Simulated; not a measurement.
Theory: DFT PBE, scalar-relativistic, plane waves, PAW. All cells share a 420 eV cutoff and Γ-centred k meshes spaced at most about 0.3 Å⁻¹ (about 0.25 or finer for metals, 2π included). No spin polarisation.

These are static total energies at zero pressure.

Two relaxed structures of TaAl₃O:

A.

```yaml
crystal:
  lattice:
    - [5.60761, 0.00000, 0.00000]
    - [-2.80381, 4.85634, 0.00000]
    - [0.00000, 0.00000, 3.84988]
  atoms:
    - { symbol: Ta, position: [0.00000, 0.00000, 0.50000] }
    - { symbol: Al, position: [0.50000, 0.00000, 0.50000] }
    - { symbol: Al, position: [0.00000, 0.50000, 0.50000] }
    - { symbol: Al, position: [0.50000, 0.50000, 0.50000] }
    - { symbol: O, position: [0.00000, 0.00000, 0.00000] }
```

B.

```yaml
crystal:
  lattice:
    - [2.54281, 1.46809, 4.56755]
    - [-2.54281, 1.46809, 4.56755]
    - [0.00000, -2.93619, 4.56755]
  atoms:
    - { symbol: Ta, position: [0.00000, 0.00000, 0.00000] }
    - { symbol: Al, position: [0.00000, 0.00000, 0.50000] }
    - { symbol: Al, position: [0.50000, 0.00000, 0.00000] }
    - { symbol: Al, position: [0.00000, 0.50000, 0.00000] }
    - { symbol: O, position: [0.50000, 0.50000, 0.50000] }
```

Task: Which would you expect to be lower, and how large is the difference?

Result: A is lower, by 1.15 eV/atom. A has space group P6/mmm (No. 191), 21.0 Å³/atom and no gap on its mesh; B has space group R-3m (No. 166), 20.5 Å³/atom and no gap. Counting Al or Ta atoms around O (for each partner element, those within 1.25 times its shortest distance or 1.15 times the sum of covalent radii, where it is the nearest in units of that sum or under 1.3; the shortest distance is added where it exceeds 1.18 times the sum of covalent radii), A has O 2 and B has O 6 from 2.5 Å. In A, Ta is surrounded by 2 O at 1.92 Å and 6 Al at 2.80 Å; around Al lie 4 Al at 2.80 Å and 2 Ta at 2.80 Å; O is surrounded by 2 Ta at 1.92 Å. In B, around Ta lie 6 Al at 2.71 Å; Al has 4 Al at 2.54 Å, 2 O at 2.54 Å and 2 Ta at 2.71 Å; O is surrounded by 6 Al at 2.54 Å. Both come from invented guesses. The lowest form computed isn't among them: it has the antiperovskite type, space group Pm-3m (No. 221), 13.8 Å³/atom and lies 199 meV/atom below the best shown.

These runs have no spin–orbit coupling, which can matter for Ta. Cells relaxed within their symmetry can be saddle points. Some structure types and database cells were kept out of the candidates from the start, so a known form may be missing.
